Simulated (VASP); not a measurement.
The system is SnPbSe2.

```
Sn Pb Se
1.0
     0.00000    6.07065   -6.07065
    -6.07065    0.00000   -6.07065
    -6.07065    6.07065    0.00000
Sn Pb Se
4 4 8
Direct
  0.50000 0.50000 0.00000
  0.00000 0.50000 0.00000
  0.50000 0.00000 0.00000
  0.00000 0.50000 0.50000
  0.00000 0.00000 0.00000
  0.50000 0.50000 0.50000
  0.50000 0.00000 0.50000
  0.00000 0.00000 0.50000
  0.75000 0.75000 0.25000
  0.25000 0.75000 0.25000
  0.75000 0.25000 0.25000
  0.25000 0.25000 0.25000
  0.75000 0.75000 0.75000
  0.25000 0.75000 0.75000
  0.75000 0.25000 0.75000
  0.25000 0.25000 0.75000
```

The cell was built by a generator and needn't be a form met in nature.

| Item | Value |
| --- | --- |
| Program | VASP 6.6.1 |
| Task | relaxation of cell and atoms |
| Functional | PBEsol |
| Potentials or basis | VASP PAW PBE potentials, release 64 (Sn_d, Pb_d, Se) |
| Cutoff | 600 eV |
| k mesh | 6 × 6 × 6 |
| Occupations | gaussian, width 0.03 eV |
| Spin | no spin polarisation |

At the start: pressure -1.0 GPa; volume 27.97 Å³/atom.

Problem. How do energy, volume and symmetry change on relaxing?

Solution. Over 5 steps the energy falls by 4.0 meV/atom and the volume is 27.40 Å³/atom (-2.0 %); space group Imma (No. 74, to 0.05 Å).

The path:
```tsv
step	energy change (eV)	largest force (eV/Å)	pressure (GPa)	volume (Å³)
1	0.0000	0.2559	-0.99	447.44
2	-0.0408	0.2066	0.33	436.36
3	-0.0410	0.2102	0.23	437.15
4	-0.0542	0.1396	0.15	437.59
5	-0.0643	0.0062	0.03	438.42
```

Final structure:
```
Sn Pb Se
1.0
     0.00000    6.02967   -6.02967
    -6.02987    0.00023   -6.02944
    -6.02987    6.02944   -0.00023
Sn Pb Se
4 4 8
Direct
  0.50000 0.50000 0.00000
  0.00000 0.50000 0.00000
  0.50000 0.00000 0.00000
  0.00000 0.50000 0.50000
  0.00000 0.00000 0.00000
  0.50000 0.50000 0.50000
  0.50000 0.00000 0.50000
  0.00000 0.00000 0.50000
  0.75274 0.74726 0.24726
  0.25274 0.74726 0.24726
  0.75000 0.25550 0.24450
  0.25000 0.25547 0.24453
  0.75000 0.74453 0.75547
  0.25000 0.74450 0.75550
  0.74726 0.25274 0.75274
  0.24726 0.25274 0.75274
```

Caveat: the PAW data sets were made with another functional, which shifts forces and pressure a little.

Time and hardware: the PBEsol cell relaxation behind this (16 atoms in its input) needed 36 min of wall time on 4 MPI ranks of Intel Xeon 6975P-C (Granite Rapids). Launch command: `mpirun -np 4 vasp_std > vasp.out`. The host was shared, so the time is rough.
